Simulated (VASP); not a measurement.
# Sn, optical spectrum of independent particles: which settings are enough?

Sn, Im-3m (no. 229), 1 atom in the cell. PBE, independent-particle dielectric function; PAW potentials Sn_d (PBE set). VASP 6.6.1.

Wanted: intraband plasma frequency within 3 %; spectrum broadened by 0.3 eV (imaginary part of ε) within 12 %.

POSCAR:
```
Sn
1.0
   -1.8946518192      1.8946518192      1.8946518192
    1.8946518192     -1.8946518192      1.8946518192
    1.8946518192      1.8946518192     -1.8946518192
Sn
1
Direct
    0.0000000000      0.0000000000      0.0000000000
```

The series start from Bands in all (NBANDS): 19; Plane-wave cutoff (eV): 280; k mesh: 20 × 20 × 20; Occupations (ISMEAR): 0. Each series keeps the choices made before it, and each single choice may use up half of a tolerance. Times cover all steps of a run.

## Bands in all (NBANDS)

| Bands in all (NBANDS) | Intraband plasma frequency (eV) | Spectrum broadened by 0.3 eV (imaginary part of ε), largest deviation against the largest value | Time (s) |
|---|---|---|---|
| 11 | 11.23 | 0.0041 % | 5.5 |
| 15 | 11.23 | 0 % | 7.1 |
| 19 | 11.23 | 0 % | 8.4 |
| 25 | 11.23 | 0 % | 9.8 |
| 37 (reference) | 11.22 | 0 % | 13 |

Chosen: 11, the loosest value from which every tighter one stays within half of the tolerance.

## Plane-wave cutoff (eV)

| Plane-wave cutoff (eV) | Intraband plasma frequency (eV) | Spectrum broadened by 0.3 eV (imaginary part of ε), largest deviation against the largest value | Time (s) |
|---|---|---|---|
| 170 | 11.24 | 3.7 % | 4.2 |
| 210 | 11.23 | 23 % | 4.4 |
| 240 | 11.23 | 0.069 % | 5.3 |
| 280 | 11.23 | 0.049 % | 5.5 |
| 340 (reference) | 11.22 | 0 % | 6.5 |

Chosen: 240.

## k mesh

| k mesh | Intraband plasma frequency (eV) | Spectrum broadened by 0.3 eV (imaginary part of ε), largest deviation against the largest value | Time (s) |
|---|---|---|---|
| 8 × 8 × 8 | 13.47 | 86 % | 3.0 |
| 11 × 11 × 11 | 10.89 | 51 % | 3.2 |
| 15 × 15 × 15 | 11.72 | 36 % | 4.0 |
| 20 × 20 × 20 | 11.23 | 9.7 % | 5.3 |
| 25 × 25 × 25 | 11.15 | 4 % | 7.6 |
| 32 × 32 × 32 | 11.13 | 4.4 % | 13 |
| 41 × 41 × 41 (reference) | 11.18 | 0 % | 22 |

Chosen: 25 × 25 × 25.

## Occupations (ISMEAR)

| Occupations (ISMEAR) | Intraband plasma frequency (eV) | Spectrum broadened by 0.3 eV (imaginary part of ε), largest deviation against the largest value | Time (s) |
|---|---|---|---|
| 0 | 11.15 | 0 % | 7.6 |
| -1 | 11.1 | 25 % | 7.1 |
| 1 | 11.25 | 5.6 % | 7.7 |

Chosen: 0; no other choice that stays within half of the tolerance saves 30 % of the time.

## All choices together

| Input | Intraband plasma frequency (eV) | Spectrum broadened by 0.3 eV (imaginary part of ε), largest deviation against the largest value | Time (s) |
|---|---|---|---|
| ground-state mesh, default bands (naive) | 12.62 | 162 % | 2.7 |
| chosen settings | 11.15 | 4 % | 7.6 |
| reference settings throughout | 11.18 | 0 % | 87 |

The tolerance is met.

## The input

INCAR.step1:
```
PREC = Accurate
ENCUT = 240
ISMEAR = 1
SIGMA = 0.1
EDIFF = 1E-7
LASPH = T
KPAR = 4
LWAVE = F
LCHARG = T
LMAXMIX = 4
```

INCAR.step2:
```
PREC = Accurate
ENCUT = 240
ISMEAR = 0
SIGMA = 0.3
EDIFF = 1E-6
LASPH = T
KPAR = 4
LWAVE = F
LCHARG = F
LMAXMIX = 4
ICHARG = 11
LOPTICS = T
NBANDS = 11
NEDOS = 3000
OMEGAMAX = 30
CSHIFT = 0.1
```

KPOINTS.step1:
```
k-points
0
Gamma
  10 10 10
```

KPOINTS.step2:
```
Automatic mesh
0
Gamma
  25 25 25
  0 0 0
```

Commands (each step's output is kept before the next begins):
```
cat potpaw_PBE.64/Sn_d/POTCAR > POTCAR
cp INCAR.step1 INCAR
cp KPOINTS.step1 KPOINTS
mpirun -np 4 vasp_std > vasp.out
cp INCAR.step2 INCAR
cp KPOINTS.step2 KPOINTS
mpirun -np 4 vasp_std > vasp.out
```

Limits: Spin-orbit coupling is left out, which can matter with atoms this heavy; spectra are compared up to 10 eV; the smearing width was kept fixed.

The chosen input took VASP 6.6.1 7.6 s on 4 cores (AMD EPYC 9R45 (Zen 5)), a shared host.

## An input that fails: LPEAD on a metal

It runs to its end, but against the unchanged starting input it is off by 100 % in the intraband plasma frequency, 100 % in the spectrum broadened by 0.3 eV (imaginary part of ε).

k mesh: 20 × 20 × 20 becomes 8 × 8 × 8.

Changes against the starting input:
```
(step 2)
+ LPEAD = True
```
